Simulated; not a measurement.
**CeNiC2-type ThCoC2**

The computed numbers are results of PBE, scalar-relativistic (collinear spin) in a plane-wave PAW code at 420 eV, Γ-centred 10×10×10 mesh, 0.05 eV Gaussian smearing; PAW files: the program's generated set soft_2.

```
CELL_PARAMETERS angstrom
3.82446 0.00000 0.00000
0.00000 2.27457 3.03410
0.00000 -2.27457 3.03410
ATOMIC_POSITIONS crystal
Th 0.00000 0.00264 0.00264
Co 0.50000 0.39755 0.39755
C 0.50000 0.54557 0.85705
C 0.50000 0.85705 0.54557
```

The start was a prototype's sites filled with these elements, not a measured cell.

Magnetic state: non-magnetic, site spin moments none.

The cell is relaxed to zero pressure at this level.

Path: Γ–Y–C0 | Σ0–Γ–Z–A0 | E0–T–Y | Γ–S–R–Z–T, with Γ = (0.000, 0.000, 0.000), Y = (0.000, 0.500, 0.500), C0 = (0.000, 0.609, 0.391), Σ0 = (0.000, 0.391, -0.391), Z = (0.500, 0.000, 0.000), A0 = (0.500, 0.391, -0.391), E0 = (0.500, 0.609, 0.391), T = (0.500, 0.500, 0.500), S = (0.000, 0.500, 0.000), R = (0.500, 0.500, 0.000) in reciprocal vectors of the calculation's cell.

Levels between -5 and 3 eV from the Fermi level at the path's named points (both spins alike):
| point | below E_F (eV) | above E_F (eV) |
| --- | --- | --- |
| Γ | -4.89 -3.77 -3.49 -2.18 -1.92 -1.70 -0.66 | 0.04 0.28 0.67 1.84 2.59 2.79 2.86 |
| Y | -3.32 -3.12 -2.97 -1.31 -0.46 | 1.42 1.56 1.73 1.92 2.16 2.89 2.99 |
| C0 and Σ0 | -3.07 -2.90 -2.35 -1.65 -0.54 | 0.31 1.37 1.71 2.15 2.36 2.78 2.98 |
| Z | -4.97 -3.07 -2.89 -2.06 -1.26 -0.56 -0.53 | 0.57 0.64 1.91 2.60 2.82 |
| A0 and E0 | -4.85 -4.18 -2.91 -2.42 -1.63 -1.37 -1.27 | 0.28 1.24 2.07 2.25 2.29 2.51 2.59 2.98 |
| T | -3.94 -3.21 -2.07 -1.34 -1.31 -1.23 | 0.09 1.28 1.93 2.28 2.29 2.59 2.63 |
| S | -4.50 -3.52 -2.18 -2.16 -1.58 -0.99 | 0.23 0.57 1.84 2.03 2.66 2.76 2.91 |
| R | -4.87 -3.20 -2.02 -1.44 -1.31 -1.02 -0.47 | 1.27 1.55 2.23 2.30 2.82 2.94 |

**Question.** By these bands, is it a metal or an insulator, and if it has a gap, where are the band edges on this path?

**Answer.** A metal: bands cross the Fermi level.

The calculation's cell holds 37 valence electrons, an odd number. Without magnetic order each band takes two, so one stays part-filled and the crystal must be a metal. (Only strong correlation, outside this picture, could make a Mott insulator of it.)

For elements this heavy, spin–orbit coupling would shift levels and gaps; it isn't included here.

Timing: the run behind this (4 atoms in its input, 2 SCF iterations) took 4.5 min (wall time) on 2 threads of Arm Neoverse N1. Launch command: `dft run input.yaml --threads 2 --pin off --max-ram 3072MiB --backend cpu --events-out ev --progress --plain --runs-dir out`. The host was shared, and the program was a development build.
